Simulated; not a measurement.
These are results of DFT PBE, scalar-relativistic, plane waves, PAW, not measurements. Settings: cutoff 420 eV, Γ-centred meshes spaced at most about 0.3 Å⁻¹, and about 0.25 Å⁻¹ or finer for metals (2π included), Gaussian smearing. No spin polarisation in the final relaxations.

Temperature and zero-point effects are left out. All come from trial cells, and lower structures may exist.

Task: Which of these relaxed structures of LiSi2B3 is the lowest in energy?
1. Space group I4/mmm (No. 139), tetragonal, a = 3.252 Å, c = 12.875 Å. Li has 4 B at 2.30 Å and 8 Si at 2.99 Å; Si has 1 B at 1.91 Å and 4 B at 2.09 Å; around B on a site of symmetry -4m2 lie 4 Si at 2.09 Å and 4 B at 2.30 Å; B on a site of symmetry 4/mmm is surrounded by 2 Si at 1.91 Å and 4 Li at 2.30 Å.
2. Space group C2 (No. 5), monoclinic, a = 15.774 Å, b = 3.235 Å, c = 5.673 Å, β = 95.8°. Li on its first site has 4 Si at 2.72–2.76 Å, 2 Si at 3.02 Å and 6 Li at 3.19–3.34 Å; Li on its second site is surrounded by 6 Si at 2.73–2.88 Å and 6 Li at 3.19–3.34 Å; around Si on its first site lie 4 B at 2.16–2.19 Å, 2 Li at 2.72–2.80 Å, 2 B at 2.72 Å and 1 Li at 3.02 Å; B on its first site is surrounded by 2 B at 1.71–1.75 Å, 2 B at 1.86 Å and 2 Si at 2.10–2.19 Å; 3 more sites not described.
3. Space group P-6m2 (No. 187), hexagonal, a = 3.362 Å, c = 7.591 Å. Li is surrounded by 6 B at 2.08 Å; Si is surrounded by 1 B at 1.91 Å, 3 B at 2.25 Å and 1 Si at 2.27 Å; around B on a site of symmetry 3m lie 1 B at 1.51 Å, 1 Si at 1.91 Å and 3 Li at 2.08 Å; B on a site of symmetry -6m2 has 6 Si at 2.25 Å.
4. Space group R-3m (No. 166), trigonal, a = 3.382 Å, c = 22.088 Å. Li has 6 Si at 2.79 Å; Si is surrounded by 6 B at 2.39 Å and 3 Li at 2.79 Å; B has 4 B at 1.69 Å and 4 Si at 2.39 Å.

Result: 2. It has space group C2 (No. 5); the next, 4, with space group R-3m (No. 166), lies 120 meV/atom higher. Counting B or Si atoms around Li (for each partner element, those within 1.25 times its shortest distance or 1.15 times the sum of covalent radii, where it is the nearest in units of that sum or under 1.3), the lowest and the next both have Li 6. The lowest and the next both hold B–B nets. Even the lowest lies +0.29 eV/atom against the elements.

Cells relaxed within their symmetry can be saddle points. The C2 cell of LiSi2B3 came from shaking the R-3m one. Some structure types and database cells were kept out of the candidates from the start, so a known form may be missing.

Run times: 4 of the runs behind this (PBE cell relaxation; inputs of 6 to 12 atoms) took 16 s to 4 min of wall time each, on one thread of AMD EPYC 9R45 (Zen 5). Launch command: `dft run input.yaml --threads 1 --pin off --max-ram 2560MiB --backend cpu --events-out ev --progress --plain --runs-dir out`. The hosts were shared with other jobs. The program was a development build.
